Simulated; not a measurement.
KNaCl2, ordered on the rocksalt lattice (P4/mmm) with 4 atoms a cell, relaxed with r2SCAN in a PAW code: it is tetragonal, P4/mmm (No. 123); a = 4.254 Å, c = 6.012 Å in the conventional setting, 27.20 Å³ an atom. Na is surrounded by 6 Cl at 3.01 Å; Cl is surrounded by 2 Na at 3.01 Å and 4 K at 3.01 Å; K is surrounded by 6 Cl at 3.01 Å; Cl is surrounded by 2 K at 3.01 Å and 4 Na at 3.01 Å. The primitive cell holds 4 atoms in 108.82 Å³. The calculation is spin-unpolarised, and the structure need not be a phase that has been made.

Computed values: HSE06 (4×4×4) gives a least gap of 6.11 eV, direct. r2SCAN's ε∞ is 2.32.

What is the density?
The cell holds 1 Na, 2 Cl, 1 K: M = 1×22.990 + 2×35.450 + 1×39.098 = 132.99 u in V = 108.82 Å³. ρ = 1.66054 × M/V = 1.66054 × 132.99/108.82 = 2.029 g/cm³, for the static r2SCAN lattice.

At what wavelength does absorption set in by HSE06, excitons left aside?
λ = 1239.84 eV nm/E: 203 nm for the least gap. That lies in the ultraviolet, so by this gap the crystal is transparent to visible light.

What refractive index and reflectivity at normal incidence follow, below the gap and above the phonons?
n = √2.32 = 1.523; R = ((n − 1)/(n + 1))² = (0.523/2.523)² = 4.3 % a face.

The meshes of the hybrids are coarse, so their gaps aren't converged to the digits shown.

Cost: 5 timed runs behind this (inputs of 4 atoms) needed 6.8 s to 1.8 min of wall time each (median 24 s), on 2 threads of Intel Xeon Platinum 8488C (Sapphire Rapids). For example: r2SCAN relaxation, 24 s; HSE06 single point, 1.8 min. The times give a sense of scale, and aren't a controlled comparison. The hosts were shared, so the times are rough. The program was a development build.
